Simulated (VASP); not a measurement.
Crystal: InGaO.

```xyz
3
Lattice="3.6063 0.0000 0.0000 0.0000 3.6063 0.0000 0.0000 0.0000 3.7660" Properties=species:S:1:pos:R:3 pbc="T T T"
In    1.8031    1.8031    0.0000
Ga    0.0000    0.0000    0.0000
O     1.8031    1.8031    1.8830
```

The cell was built by a generator and needn't be a form met in nature.

| Property | Result |
| --- | --- |
| Program | VASP 6.6.1 |
| Task | relaxation of cell and atoms |
| Functional | PBE |
| Potentials or basis | VASP PAW PBE potentials, release 64 (In_d, Ga_d, O) |
| Cutoff | 520 eV |
| k mesh | 4 × 4 × 4 |
| Occupations | gaussian, width 0.15 eV |
| Spin | no spin polarisation |

At the start: pressure 36.0 GPa; volume 16.33 Å³/atom.

How do energy, volume and symmetry change on relaxing?

Over 6 steps the energy falls by 540.0 meV/atom and the volume is 22.62 Å³/atom (+38.6 %); space group P4/mmm (No. 123, to 0.05 Å).

Step by step:
```
step  energy change (eV)  largest force (eV/Å)  pressure (GPa)  volume (Å³)
   1              0.0000                0.0000           35.96        48.98
   2             -0.8009                0.0000           -8.69        79.51
   3             -1.4642                0.0000            1.61        64.21
   4             -1.4645                0.0000            2.12        63.88
   5             -1.6171                0.0000            0.07        67.55
   6             -1.6200                0.0000            0.12        67.86
```

Final structure:
```
In Ga O
1.0
     4.03703    0.00000    0.00000
     0.00000    4.03703    0.00000
     0.00000    0.00000    4.16387
In Ga O
1 1 1
Cartesian
  2.0185 2.0185 0.0000
  0.0000 0.0000 0.0000
  2.0185 2.0185 2.0819
```

Caveat: the k mesh is coarse (spacing up to 0.44 Å⁻¹), so the values aren't converged; the volume moved by over 15 % at a fixed basis, so the end points are rough.

Run time: the PBE cell relaxation behind this (3 atoms in its input) took 45 s of wall time on one MPI rank of Intel Xeon Platinum 8259CL (Skylake/Cascade Lake). Command: `mpirun -np 1 vasp_std > vasp.out`. The host was shared with other jobs, which can slow a run.
